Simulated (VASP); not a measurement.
Crystal: BeSe.

```xyz
4
Lattice="3.5786 0.0000 0.0000 -1.7893 3.0992 0.0000 0.0000 0.0000 7.2283" Properties=species:S:1:pos:R:3 pbc="T T T"
Be    0.0000    2.0661    1.8071
Be    1.7893    1.0331    5.4212
Se    1.7893    1.0331    1.8071
Se    0.0000    2.0661    5.4212
```

The cell was built by a generator and needn't be a form met in nature.

The cell isn't the ideal one: hydrostatic strain -2.4%.

Program: VASP 6.6.1. Alike in all runs: task single point; potentials or basis VASP PAW PBE potentials, release 64 (Be, Se); no spin polarisation; cell hydrostatic strain -2.4%; cutoff (eV) 520. Hardware: 1 thread of Intel(R) Xeon(R) Platinum 8488C (Sapphire Rapids), on a shared host.

Problem. Order these runs on this cell by their wall time, lowest first.
A. level PBE; k mesh 12 × 12 × 4; smearing fermi-dirac 0.02 eV; mesh quality not flagged
B. level r2SCAN; k mesh 12 × 12 × 4; smearing gaussian 0.01 eV; mesh quality not flagged
C. level HSE06; k mesh 6 × 6 × 2; smearing gaussian 0.01 eV; exchange at q = 0 truncated; grid for exact exchange (PRECFOCK) Normal; screening parameter 0.2079 1/A; mesh quality coarse

Solution. A (60 s), B (200 s), C (1200 s).

Caveats: some runs use coarse meshes.
